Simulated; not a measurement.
How an unstable Sc2Ru structure lowers its energy

The calculation used DFT PBE, scalar-relativistic, plane waves, PAW. Settings: cutoff 420 eV, Γ-centred meshes no coarser than 0.19 Å⁻¹ for metals and 0.3 Å⁻¹ for insulators (2π included), Gaussian smearing.

The start was the cubic Laves (C15) type (Fd-3m, No. 227), relaxed within its symmetry. A cell of 6 atoms (1 times the primitive one) was then disturbed at random, relaxed without symmetry and relaxed once more on a fine mesh. The k mesh leaves about 4 meV/atom of noise in metals.

Before:

Space group Fd-3m:1 (No. 227). a = 7.654 Å, b = 7.654 Å, c = 7.654 Å, α = 90.00°, β = 90.00°, γ = 90.00°
```json
{"atom": "Sc", "site": "16c", "symmetry": ".-3m", "x": "0.1250", "y": "0.1250", "z": "0.1250"}
{"atom": "Ru", "site": "8b", "symmetry": "-43m", "x": "0.0000", "y": "0.0000", "z": "0.5000"}
```

After:

```cif
data_structure
_symmetry_space_group_name_H-M 'Imma'
_symmetry_Int_Tables_number 74
_cell_length_a 5.1844
_cell_length_b 5.8096
_cell_length_c 7.6699
_cell_angle_alpha 90.000
_cell_angle_beta 90.000
_cell_angle_gamma 90.000
_cell_volume 231.01
loop_
_atom_site_label
_atom_site_type_symbol
_atom_site_symmetry_multiplicity
_atom_site_Wyckoff_symbol
_atom_site_fract_x
_atom_site_fract_y
_atom_site_fract_z
_atom_site_occupancy
Sc1 Sc 4 b 0.50000 0.00000 0.00000 1
Sc2 Sc 4 e 0.50000 0.75000 0.62569 1
Ru1 Ru 4 e 0.50000 0.75000 0.30017 1
```

Task: Is this a distortion of the same structure or a reconstruction, and what lowers the energy?

Result: A reconstruction, from Fd-3m (No. 227) to Imma (No. 74). Each Sc has on average 9 Sc contacts in place of 6, longer on average (2.71 → 3.17 Å); each Ru has on average 5 Sc contacts in place of 12, shorter on average (3.17 → 2.77 Å); each Ru has on average 2 Ru contacts in place of 4, shorter on average (3.31 → 2.70 Å).

Task: What does it gain?

Result: 712 meV/atom, with the volume going from 18.69 to 19.25 Å³/atom. Against the elements the energy goes from 0.53 to -0.18 eV/atom.

Cost: 4 runs of about 15 core-minutes in all, on Arm Neoverse V2 (shared hosts).